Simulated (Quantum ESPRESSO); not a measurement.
# CdS (Hawleyite): modes at Γ and the response to a field, part 2 of 4

Aim: the zone-centre modes of CdS (Hawleyite).

Quantum ESPRESSO 7.5; DFT PBE, scalar-relativistic, plane waves, PseudoDojo norm-conserving pseudopotentials.

So far. Step 2 (A first look): A gap of 1.1 eV opens on this mesh, so the crystal is taken as an insulator; the start stands at 2.9 GPa. Step 4 (Ground state): The cell stands at 0.002 GPa, close enough for phonons.

**5. Zone-centre response**

At q = 0 one unit cell holds all displacements; symmetry groups them into irreducible representations that are solved one by one. The response to a field gives ε∞ and the Born charges, which polar modes need.

ph.in reads:

```
phonons
&inputph
   prefix = 'x'
   outdir = './tmp'
   fildyn = 'g.dyn'
   tr2_ph = 1.0d-18
   epsil = .true.
/
0.000000000000 0.000000000000 0.000000000000
```

Command:

```console
$ OMP_NUM_THREADS=1 mpirun -n 8 ph.x -nk 8 -in ph.in > ph.out
```

Output:

```text
[banners, grids, parts of the stress and lines that vanish by symmetry left out]
[banner, memory and clock lines left out]
Program PHONON v.7.5

     ./tmp/x.save/

     IMPORTANT: XC functional enforced from input :
     Exchange-correlation= PBE
                           (   1   4   3   4   0   0   0)
     Any further DFT definition will be discarded
     Please, verify this is what you really want

     G-vector sticks info

     Reading collected, re-writing distributed wavefunctions in ./tmp/

     Number and degeneracy of irreps per q-point
       N         xq(1)         xq(2)         xq(3)   N irreps
       1   0.000000000   0.000000000   0.000000000       2
        3   3

     Calculation of q =    0.0000000   0.0000000   0.0000000

     phonons

     bravais-lattice index     =            2
     lattice parameter (alat)  =      11.2043  a.u.
     unit-cell volume          =     351.6353 (a.u.)^3
     number of atoms/cell      =            2
     number of atomic types    =            2
     kinetic-energy cut-off    =     112.0000  Ry
     charge density cut-off    =     448.0000  Ry
     convergence threshold     =      1.0E-18
     beta                      =       0.7000
     number of iterations used =            4
     Exchange-correlation= PBE
                           (   1   4   3   4   0   0   0)

     celldm(1)=   11.20429  celldm(2)=    0.00000  celldm(3)=    0.00000
     celldm(4)=    0.00000  celldm(5)=    0.00000  celldm(6)=    0.00000

     crystal axes: (cart. coord. in units of alat)
               a(1) = ( -0.5000  0.0000  0.5000 )
               a(2) = (  0.0000  0.5000  0.5000 )
               a(3) = ( -0.5000  0.5000  0.0000 )

     reciprocal axes: (cart. coord. in units 2 pi/alat)
               b(1) = ( -1.0000 -1.0000  1.0000 )
               b(2) = (  1.0000  1.0000  1.0000 )
               b(3) = ( -1.0000  1.0000 -1.0000 )

     Atoms inside the unit cell:

     Cartesian axes

     site n.  atom      mass           positions (alat units)
        1  Cd    112.4140   tau(    1) = (    0.00000    0.00000    0.00000  )
        2  S      32.0600   tau(    2) = (   -0.25000    0.25000    0.25000  )

     Computing dynamical matrix for
                    q = (   0.0000000   0.0000000   0.0000000 )

     25 Sym.Ops. (with q -> -q+G )

     G cutoff = 1424.5792  (  56377 G-vectors)     FFT grid: ( 54, 54, 54)
     number of k points=    29
                       cart. coord. in units 2pi/alat
        k(    1) = (   0.0000000   0.0000000   0.0000000), wk =   0.0039062
        k(    2) = (  -0.1250000   0.1250000  -0.1250000), wk =   0.0312500
        k(    3) = (  -0.2500000   0.2500000  -0.2500000), wk =   0.0312500
        [... further k-points left out ...]

     PseudoPot. # 1 for Cd read from file:
     ./pseudo/Cd.upf
     Pseudo is Norm-conserving + core correction, Zval = 20.0
     Using radial grid of 1368 points,  6 beta functions with:
                l(1) =   0
                l(2) =   0
                l(3) =   1
                l(4) =   1
                l(5) =   2
                l(6) =   2

     PseudoPot. # 2 for S  read from file:
     ./pseudo/S.upf
     Pseudo is Norm-conserving + core correction, Zval =  6.0
     Using radial grid of 1148 points,  6 beta functions with:
                l(1) =   0
                l(2) =   0
                l(3) =   1
                l(4) =   1
                l(5) =   2
                l(6) =   2

     Mode symmetry, T_d (-43m)  point group:

     Electric field:
     Dielectric constant
     Born effective charges as d Force / d E

     Atomic displacements:
     There are    2 irreducible representations

     Representation     1      3 modes -  To be done

     Representation     2      3 modes -  To be done

     Alpha used in Ewald sum =   2.8000

     Electric Fields Calculation

      iter #   1   av.it.:   8.7
      thresh= 1.000E-02 alpha_mix =  0.700 |ddv_scf|^2 =  3.858E-08

      iter #   2   av.it.:  17.9
      thresh= 1.964E-05 alpha_mix =  0.700 |ddv_scf|^2 =  5.674E-09

      iter #   3   av.it.:  17.1
      thresh= 7.532E-06 alpha_mix =  0.700 |ddv_scf|^2 =  2.768E-10

      iter #   4   av.it.:  17.2
      thresh= 1.664E-06 alpha_mix =  0.700 |ddv_scf|^2 =  1.187E-11

      iter #   5   av.it.:  17.8
      thresh= 3.445E-07 alpha_mix =  0.700 |ddv_scf|^2 =  3.422E-13

      iter #   6   av.it.:  18.1
      thresh= 5.850E-08 alpha_mix =  0.700 |ddv_scf|^2 =  4.770E-15

      iter #   7   av.it.:  17.7
      thresh= 6.906E-09 alpha_mix =  0.700 |ddv_scf|^2 =  2.180E-16

      iter #   8   av.it.:  17.4
      thresh= 1.476E-09 alpha_mix =  0.700 |ddv_scf|^2 =  5.059E-18

      iter #   9   av.it.:  17.8
      thresh= 2.249E-10 alpha_mix =  0.700 |ddv_scf|^2 =  6.820E-20

     End of electric fields calculation

          Dielectric constant in cartesian axis

          (       6.798178707       0.000000000      -0.000000000 )
          (       0.000000000       6.798178707      -0.000000000 )
          (      -0.000000000       0.000000000       6.798178707 )

          Effective charges (d Force / dE) in cartesian axis without acoustic sum rule applied (asr)

           atom    1  Cd    Mean Z*:        2.24687
      Ex  (        2.24687       -0.00000       -0.00000 )
      Ey  (       -0.00000        2.24687        0.00000 )
      Ez  (       -0.00000       -0.00000        2.24687 )
           atom    2  S     Mean Z*:       -2.26704
      Ex  (       -2.26704        0.00000        0.00000 )
      Ey  (        0.00000       -2.26704        0.00000 )
      Ez  (        0.00000        0.00000       -2.26704 )

          Effective charges Sum: Mean:       -0.02017
             -0.02017       -0.00000       -0.00000
             -0.00000       -0.02017       -0.00000
             -0.00000        0.00000       -0.02017

          Effective charges (d Force / dE) in cartesian axis with asr applied:
           atom    1  Cd    Mean Z*:        2.25696
      E*x (        2.25696       -0.00000       -0.00000 )
      E*y (       -0.00000        2.25696        0.00000 )
      E*z (       -0.00000       -0.00000        2.25696 )
           atom    2  S     Mean Z*:       -2.25696
      E*x (       -2.25696        0.00000        0.00000 )
      E*y (        0.00000       -2.25696       -0.00000 )
      E*z (        0.00000        0.00000       -2.25696 )

     Representation #   1 modes #   1   2   3

     Self-consistent Calculation

      iter #   1   av.it.:   8.5
      thresh= 1.000E-02 alpha_mix =  0.700 |ddv_scf|^2 =  6.753E-08

      iter #   2   av.it.:  17.9
      thresh= 2.599E-05 alpha_mix =  0.700 |ddv_scf|^2 =  9.507E-09

      iter #   3   av.it.:  17.6
      thresh= 9.750E-06 alpha_mix =  0.700 |ddv_scf|^2 =  7.422E-11

      iter #   4   av.it.:  17.8
      thresh= 8.615E-07 alpha_mix =  0.700 |ddv_scf|^2 =  1.044E-12

      iter #   5   av.it.:  18.1
      thresh= 1.022E-07 alpha_mix =  0.700 |ddv_scf|^2 =  4.640E-14

[...]
End of self-consistent calculation

     Convergence has been achieved

     Representation #   2 modes #   4   5   6

     Self-consistent Calculation

[...]
iter #   3   av.it.:  18.4
      thresh= 7.019E-05 alpha_mix =  0.700 |ddv_scf|^2 =  1.157E-09

      iter #   4   av.it.:  18.5
      thresh= 3.402E-06 alpha_mix =  0.700 |ddv_scf|^2 =  9.933E-11

      iter #   5   av.it.:  18.9
      thresh= 9.967E-07 alpha_mix =  0.700 |ddv_scf|^2 =  3.499E-13

      iter #   6   av.it.:  19.1
      thresh= 5.915E-08 alpha_mix =  0.700 |ddv_scf|^2 =  5.588E-15

      iter #   7   av.it.:  17.7
      thresh= 7.476E-09 alpha_mix =  0.700 |ddv_scf|^2 =  4.044E-16

      iter #   8   av.it.:  17.6
      thresh= 2.011E-09 alpha_mix =  0.700 |ddv_scf|^2 =  4.971E-18

      iter #   9   av.it.:  18.9
      thresh= 2.230E-10 alpha_mix =  0.700 |ddv_scf|^2 =  2.986E-19

     End of self-consistent calculation

     Convergence has been achieved

     Number of q in the star =    1
     List of q in the star:
          1   0.000000000   0.000000000   0.000000000

          Dielectric constant in cartesian axis

          (       6.798178707       0.000000000      -0.000000000 )
          (       0.000000000       6.798178707      -0.000000000 )
          (      -0.000000000       0.000000000       6.798178707 )

          Effective charges (d Force / dE) in cartesian axis without acoustic sum rule applied (asr)

           atom    1  Cd    Mean Z*:        2.24687
      Ex  (        2.24687       -0.00000       -0.00000 )
      Ey  (       -0.00000        2.24687        0.00000 )
      Ez  (       -0.00000       -0.00000        2.24687 )
           atom    2  S     Mean Z*:       -2.26704
      Ex  (       -2.26704        0.00000        0.00000 )
      Ey  (        0.00000       -2.26704        0.00000 )
      Ez  (        0.00000        0.00000       -2.26704 )

          Effective charges Sum: Mean:       -0.02017
             -0.02017       -0.00000       -0.00000
             -0.00000       -0.02017       -0.00000
             -0.00000        0.00000       -0.02017

          Effective charges (d Force / dE) in cartesian axis with asr applied:
           atom    1  Cd    Mean Z*:        2.25696
      E*x (        2.25696       -0.00000       -0.00000 )
      E*y (       -0.00000        2.25696        0.00000 )
      E*z (       -0.00000       -0.00000        2.25696 )
           atom    2  S     Mean Z*:       -2.25696
      E*x (       -2.25696        0.00000        0.00000 )
      E*y (        0.00000       -2.25696       -0.00000 )
      E*z (        0.00000        0.00000       -2.25696 )

     Diagonalizing the dynamical matrix

     q = (    0.000000000   0.000000000   0.000000000 )

 **************************************************************************
     freq (    1) =      -0.048513 [THz] =      -1.618222 [cm-1]
     freq (    2) =      -0.048513 [THz] =      -1.618222 [cm-1]
     freq (    3) =      -0.048513 [THz] =      -1.618222 [cm-1]
     freq (    4) =       6.479861 [THz] =     216.144908 [cm-1]
     freq (    5) =       6.479861 [THz] =     216.144908 [cm-1]
     freq (    6) =       6.479861 [THz] =     216.144908 [cm-1]
 **************************************************************************

     Mode symmetry, T_d (-43m)  point group:

     freq (   1-   3) =         -1.6  [cm-1]   --> T_2  G_15 P_4   I+R
     freq (   4-   6) =        216.1  [cm-1]   --> T_2  G_15 P_4   I+R
```

Elapsed: 4.9 min, on 8 MPI ranks of Arm Neoverse V2, shared host.

Numbers from this step:

| Item | Value |
| --- | --- |
| miss of the charge sum rule | 0.02017 e |
| largest acoustic frequency at the zone centre before the sum rule | -1.62 cm⁻¹ |
| highest optical zone-centre mode (no LO-TO term) | 216.1 cm⁻¹ |
| lowest optical zone-centre mode | 216.1 cm⁻¹ |
| mean high-frequency dielectric constant | 6.798 |
| largest Born charge in size (third of the trace) | 2.267 e |

Born charge (rows field, columns displacement), before the sum rule (e), principal values of the symmetric part by kind of site:

```tsv
atom	atoms with these values	low	middle	high	mean
Cd1	1	2.25	2.25	2.25	2.25
S2	1	-2.27	-2.27	-2.27	-2.27
```

In full for Cd1:

```
2.25 0.00 0.00
0.00 2.25 0.00
0.00 0.00 2.25
```

High-frequency dielectric tensor:

```
6.80 0.00 0.00
0.00 6.80 0.00
0.00 0.00 6.80
```

The acoustic modes at Γ come out as far as 1.6 cm⁻¹ from zero, where they should vanish, a small numerical error; the Born charges miss their sum rule by 0.020 e, which is fair.

**6. Modes with the sum rule**

A rigid shift of the crystal must cost nothing, but grids and finite bases break this; the acoustic sum rule is imposed before the matrix is diagonalised again. With Born charges the intensities follow, and the static dielectric tensor.

dynmat.in reads:

```
&input
   fildyn = 'g.dyn'
   asr = 'simple'
   fileig = 'dynmat.eig'
   lperm = .true.
/
```

Command:

```console
$ dynmat.x -in dynmat.in > dynmat.out
```

Output:

```text
[banner, memory and clock lines left out]
Program DYNMAT v.7.5

     Reading Dynamical Matrix from file g.dyn
     ...Force constants read
     ...epsilon and Z* read
     A direction for q was not specified:TO-LO splitting will be absent

     Polarizability (A^3 units)
     multiply by 0.340980 for Clausius-Mossotti correction
        24.042390    0.000000   -0.000000
         0.000000   24.042390    0.000000
        -0.000000   -0.000000   24.042390

     IR activities are in (D/A)^2/amu units

# mode   [cm-1]    [THz]      IR
    1      0.00    0.0000    0.0000
    2      0.00    0.0000    0.0000
    3      0.00    0.0000    0.0000
    4    216.16    6.4802    4.7111
    5    216.16    6.4802    4.7111
    6    216.16    6.4802    4.7111

Electronic dielectric permittivity tensor (relative, adimensional)
         6.798179    0.000000   -0.000000
         0.000000    6.798179    0.000000
        -0.000000   -0.000000    6.798179

 ... with zone-center polar mode contributions
        10.925296    0.000000    0.000000
         0.000000   10.925296    0.000000
         0.000000    0.000000   10.925296
```

The job ended after 0.47 s (1 thread).

Read from the output:

| Item | Value |
| --- | --- |
| highest optical zone-centre mode (no LO-TO term) | 216.2 cm⁻¹ |
| lowest optical zone-centre mode | 216.2 cm⁻¹ |
| mean static dielectric constant | 10.93 |

Unit eigenvectors of the mass-weighted matrix after the sum rule; no LO-TO term. The modes at Γ (shares of kinetic energy by element, %):

```tsv
mode	frequency (cm⁻¹)	symmetry	Cd %	S %
1	0.0	acoustic	78	22
2	0.0	acoustic	78	22
3	0.0	acoustic	78	22
4	216.2	T2	22	78
5	216.2	T2	22	78
6	216.2	T2	22	78
```

Displacements in mode 6 (216.2 cm⁻¹), the largest set to 1:
```
Cd1 -0.29  0.00  0.00
S2   1.00  0.00  0.00
```

Degenerate modes summed, no LO-TO term. Lines of the infrared spectrum (strongest = 100):

```tsv
position (cm⁻¹)	lines merged	label	IR intensity, relative
216	3	T2	100
```

Static dielectric tensor (ions relaxed, fixed cell):

```
10.93  0.00  0.00
 0.00 10.93  0.00
 0.00  0.00 10.93
```

The rule moves no optical mode by more than 0.1 cm⁻¹.

(Part 2 of 4 ends here.)

[Host names and launcher messages were left out of these logs when they were recorded.]

[Logs are printed without paths, hosts, clocks, repeated set-up lines and the standing remarks that a program may print on its own settings, such as how far it seeks lower states.]

[Hosts, paths, dates, database ids (printed as entryN), source tags and the programs' standing remarks are cut or masked in the printed files.]
